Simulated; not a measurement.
**What a trial cell of RuSe2 relaxes into**

These are results of an electronic-structure code, DFT PBE, scalar-relativistic, plane waves, PAW, not measurements. Cutoff 420 eV, Γ-centred k mesh, Gaussian smearing, no spin polarisation in the final step.

The start puts RuSe2 on the 2H molybdenite structure type (P6_3/mmc, No. 194), with Ru in place of Mo, Se in place of S, at a guessed volume.

```yaml
crystal:
  lattice:
    - [3.13009, 0.00000, 0.00000]
    - [-1.56505, 2.71074, 0.00000]
    - [0.00000, 0.00000, 12.17478]
  atoms:
    - { symbol: Ru, position: [0.33333, 0.66667, 0.25000] }
    - { symbol: Ru, position: [0.66667, 0.33333, 0.75000] }
    - { symbol: Se, position: [0.33333, 0.66667, 0.62750] }
    - { symbol: Se, position: [0.66667, 0.33333, 0.12750] }
    - { symbol: Se, position: [0.33333, 0.66667, 0.87250] }
    - { symbol: Se, position: [0.66667, 0.33333, 0.37250] }
```

Cell and atoms relax at zero pressure; the relaxation can't lower the symmetry of the start. After a coarse first stage the cell is made exact in the group found at 0.06 Å.

Formation energies are uncorrected and refer to the elements' standard structures at the same level.

What does it relax into?

It keeps P6_3/mmc (No. 194). The result has the 2H molybdenite structure. Conventional cell: a = 3.462 Å, c = 12.443 Å. Ru has 6 Se at 2.51 Å; Se is coordinated by 3 Ru at 2.51 Å.

```xyz
6
Lattice="3.4615 0.0000 0.0000 -1.7308 2.9978 0.0000 0.0000 0.0000 12.4428" Properties=species:S:1:pos:R:3 pbc="T T T"
Ru    0.0000    1.9985    3.1107
Ru    1.7308    0.9993    9.3321
Se    0.0000    1.9985    7.8201
Se    1.7308    0.9993    1.5988
Se    0.0000    1.9985   10.8440
Se    1.7308    0.9993    4.6226
```

What are its volume, energy, density and gap?

The volume per atom is 21.5 Å³. The density is 6.7 g/cm³, the energy over the elements is -0.12 eV/atom and the gap on the 12×12×4 mesh is 0 eV (a metal).

The final run used a 12×12×4 mesh on its 6-atom cell and 0.10 eV smearing. For metals, differences of a few meV/atom aren't resolved. No dispersion correction is applied, so the spacing between layers, chains or molecules is poorly fixed, and with it the volume and density. Symmetry constrained the relaxation, so the result can be a saddle point.

Cost: 3 runs of about 3.9 core-minutes in all, on AMD EPYC 7R43 (Zen 3) (shared hosts).